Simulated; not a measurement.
## Rocksalt alloy of PbTe and SnTe (26 of 32 Pb sites exchanged), 64 atoms

These are results of DFT, PBEsol, PAW, plane waves, not measurements.

Command:

```sh
dft run in.yaml --threads 8 --pin off --max-ram 118750MiB --runs-dir r --events-out ev --progress --plain --backend cuda --devices 0, --max-vram 170GiB
```

The input less its lattice and atoms:

```yaml
crystal:
  symmetry: { detect: false }
kpoints:
  mp_grid: { grid: [1, 1, 1], shift: [0.25, 0.25, 0.25] }
hamiltonian:
  xc: pbesol
scf:
  occupations: { method: fermi_dirac, width: 0.01 }
relax:
  f_tol: 0.03
  max_steps: 80
  escape_saddle: false
  adjacent_minimum: "off"
  cell: { fix: [shape] }
output:
  forces: true
  eigenvalues: true
  populations: true
```

Start:

```xyz
64
Lattice="12.6281 0.0000 0.0000 0.0000 12.6281 0.0000 0.0000 0.0000 12.6281" Properties=species:S:1:pos:R:3 pbc="T T T"
Te    3.1402    0.0106   12.6158
Te    3.1923    0.0026    6.3311
Te    3.1702    6.2990    0.0211
Te    3.1762    6.2694    6.3521
Te    9.4499    0.0221   12.6158
Te    9.4680   12.6076    6.3446
Te    9.4597    6.3156   12.6120
Te    9.4952    6.3117    6.3127
Te   12.5977    3.1786   12.6173
Te    0.0204    3.1397    6.3016
Te   12.6110    9.4926   12.6211
Te   12.6087    9.4678    6.3353
Te    6.2637    3.1228    0.0022
Te    6.3091    3.1382    6.2958
Te    6.3330    9.4301    0.0218
Te    6.3284    9.5009    6.2797
Te   12.6240    0.0280    3.1556
Te   12.6174   12.5866    9.4375
Te   12.6187    6.3108    3.1222
Te    0.0168    6.3271    9.4775
Te    6.3001    0.0162    3.1529
Te    6.3171   12.6159    9.4956
Te    6.3045    6.3284    3.1389
Te    6.2989    6.3188    9.4767
Te    3.1822    3.1681    3.1797
Te    3.1485    3.1581    9.4688
Te    3.1837    9.4490    3.1683
Te    3.1370    9.4562    9.5111
Te    9.4755    3.1453    3.1442
Te    9.4359    3.1746    9.4763
Te    9.4631    9.4636    3.1666
Te    9.4902    9.4902    9.4812
Sn    0.0068    0.0101    0.0013
Sn   12.6061    0.0091    6.3514
Sn    0.0026    6.3338   12.6167
Sn   12.5972    6.3036    6.3178
Sn    6.3292   12.6137   12.5997
Sn    6.2766   12.6068    6.3398
Sn    6.3153    6.3520    0.0293
Sn    3.1246    9.4973    6.3358
Sn    9.4689    3.1384    0.0192
Sn    9.5069    3.1342    6.3557
Sn    9.4588    9.4442   12.6155
Sn    9.4320    9.4803    6.2961
Sn    3.1854    0.0017    3.1545
Sn    3.1624   12.6268    9.4790
Sn    3.1730    6.3515    3.1582
Sn    3.1320    6.3486    9.4802
Sn    9.5073    0.0135    3.1864
Sn    9.4866    0.0170    9.5107
Sn    9.5086    6.3451    3.1383
Sn    9.4828    6.3271    9.4845
Sn    0.0046    3.1486    3.1751
Sn   12.6264    3.1866    9.4502
Sn   12.6167    9.4107    3.1579
Sn   12.6256    9.4980    9.4596
Sn    6.3238    9.4653    3.1658
Sn    6.3256    9.4512    9.4400
Pb    6.3144    6.2765    6.2914
Pb    3.1790    3.1511    0.0195
Pb    3.1921    3.1241    6.3385
Pb    3.1701    9.4487    0.0522
Pb    6.3178    3.1505    3.1673
Pb    6.3224    3.1520    9.5082
```

Steps:

| step | energy less the first (eV) | largest force component (eV/Å) | pressure (GPa) |
| --- | --- | --- | --- |
| start | 0.000 | 0.365 | 0.38 |
| 1 | -0.122 | 0.244 | -0.36 |
| 2 | -0.288 | 0.040 | -0.01 |
| 3 | -0.322 | 0.073 | 0.00 |
| 4 | -0.392 | 0.020 | -0.02 |
| 5 | -0.397 | 0.020 | -0.02 |

A structure on the way, about -0.29 eV from the start:

```xyz
64
Lattice="12.6654 0.0000 0.0000 0.0000 12.6654 0.0000 0.0000 0.0000 12.6654" Properties=species:S:1:pos:R:3 pbc="T T T"
Te    3.1465   12.6478   12.6526
Te    3.1436   12.6132    6.3209
Te    3.1406    6.3178   12.6448
Te    3.1042    6.3538    6.3111
Te    9.4852   12.6274   12.6436
Te    9.4826   12.6282    6.3095
Te    9.4823    6.2935   12.6353
Te    9.5119    6.2992    6.2995
Te   12.6214    3.1352   12.6496
Te   12.6191    3.1305    6.3172
Te   12.6085    9.4665   12.6405
Te   12.6363    9.4691    6.3092
Te    6.3656    3.1203   12.6511
Te    6.3581    3.0926    6.3180
Te    6.3504    9.4637   12.6322
Te    6.3087    9.5026    6.2995
Te   12.6499   12.6262    3.1455
Te   12.6471   12.6301    9.4780
Te   12.6451    6.2967    3.1402
Te   12.6356    6.2999    9.4751
Te    6.3182   12.5990    3.1478
Te    6.3135   12.6001    9.4827
Te    6.3103    6.3418    3.1044
Te    6.2980    6.3423    9.5097
Te    3.1093    3.1376    3.1672
Te    3.1102    3.1461    9.4981
Te    3.1372    9.4754    3.1875
Te    3.1386    9.4824    9.4453
Te    9.5231    3.1242    3.1368
Te    9.5229    3.1244    9.4708
Te    9.4763    9.4613    3.1410
Te    9.4770    9.4610    9.4707
Sn    0.0290    0.0414    0.0381
Sn    0.0216    0.0270    6.3702
Sn    0.0175    6.3762    0.0353
Sn    0.0027    6.3657    6.3697
Sn    6.3687    0.0264    0.0363
Sn    6.3557   12.6591    6.3651
Sn    6.3630    6.3696    0.0137
Sn    3.1879    9.5165    6.3482
Sn    9.5277    3.2020    0.0322
Sn    9.5272    3.2002    6.3629
Sn    9.5112    9.5344    0.0312
Sn    9.5211    9.5304    6.3635
Sn    3.1944    0.0368    3.2159
Sn    3.1933    0.0399    9.5424
Sn    3.1843    6.3799    3.2093
Sn    3.1785    6.3823    9.5431
Sn    9.5327    0.0412    3.2081
Sn    9.5353    0.0389    9.5390
Sn    9.5236    6.3795    3.2014
Sn    9.5201    6.3751    9.5367
Sn    0.0049    3.1958    3.2048
Sn    0.0108    3.2014    9.5379
Sn    0.0144    9.5295    3.2013
Sn    0.0205    9.5349    9.5276
Sn    6.3518    9.5087    3.1912
Sn    6.3611    9.5115    9.5226
Pb    6.3365    6.3360    6.3486
Pb    3.1974    3.1791    0.0293
Pb    3.1873    3.1804    6.3575
Pb    3.1808    9.5141    0.0167
Pb    6.3402    3.1756    3.1771
Pb    6.3502    3.1806    9.5123
```

End:

```
Te Sn Pb
1.0
    12.70028    0.00000    0.00000
     0.00000   12.70028    0.00000
     0.00000    0.00000   12.70028
Te Sn Pb
32 26 6
Cartesian
  3.1057 12.6714 12.6495
  3.1131 12.6297 6.3050
  3.0924 6.3267 12.6431
  3.0754 6.3509 6.2943
  9.4686 12.6323 12.6390
  9.4732 12.6251 6.2892
  9.4606 6.2850 12.6276
  9.5050 6.2763 6.2726
  12.6173 3.1216 12.6544
  12.6264 3.1151 6.3041
  12.6143 9.4750 12.6469
  12.6271 9.4728 6.2989
  6.3407 3.0889 12.6656
  6.3455 3.0728 6.3140
  6.3391 9.4527 12.6258
  6.2785 9.5081 6.2766
  12.6400 12.6403 3.1245
  12.6430 12.6393 9.4727
  12.6282 6.2946 3.1175
  12.6203 6.2947 9.4700
  6.2890 12.6182 3.1204
  6.2938 12.6080 9.4729
  6.2722 6.3429 3.0807
  6.2630 6.3306 9.5017
  3.0824 3.1138 3.1638
  3.0817 3.1173 9.5093
  3.0940 9.4728 3.1716
  3.1059 9.4791 9.4511
  9.5171 3.0987 3.1036
  9.5173 3.0954 9.4556
  9.4564 9.4576 3.1103
  9.4656 9.4539 9.4580
  0.0665 0.0691 0.0799
  0.0682 0.0611 6.4295
  0.0527 6.4223 0.0716
  0.0406 6.4199 6.4239
  6.4301 0.0403 0.0698
  6.4292 0.0274 6.4203
  6.4208 6.4027 0.0392
  3.2393 9.5781 6.4045
  9.5827 3.2351 0.0586
  9.5905 3.2306 6.4093
  9.5798 9.5815 0.0679
  9.5875 9.5783 6.4173
  3.2466 0.0572 3.2548
  3.2499 0.0607 9.6015
  3.2338 6.4223 3.2453
  3.2308 6.4245 9.5948
  9.6026 0.0559 3.2474
  9.6049 0.0536 9.5973
  9.5910 6.4118 3.2353
  9.5838 6.4095 9.5869
  0.0440 3.2427 3.2500
  0.0420 3.2440 9.6001
  0.0589 9.5908 3.2565
  0.0629 9.5889 9.6006
  6.4178 9.5694 3.2321
  6.4252 9.5585 9.5820
  6.3956 6.3912 6.3870
  3.2319 3.2201 0.0561
  3.2326 3.2259 6.4026
  3.2362 9.5650 0.0587
  6.4075 3.2185 3.2079
  6.4061 3.2117 9.5626
```

The calculation finished and met its thresholds.

Time: 8.6 s of wall time on one NVIDIA GB200 with 8 processor threads, on a host shared with other runs; peak host memory 2.2 GiB.

(1) How much energy did the relaxation gain, and which atom moved most?

## Answers

(1) 0.40 eV in 5 steps, from a start with small random displacements; atom 55 (Sn) moved 0.17 Å, the median atom 0.11 Å (drift of the whole cell removed).
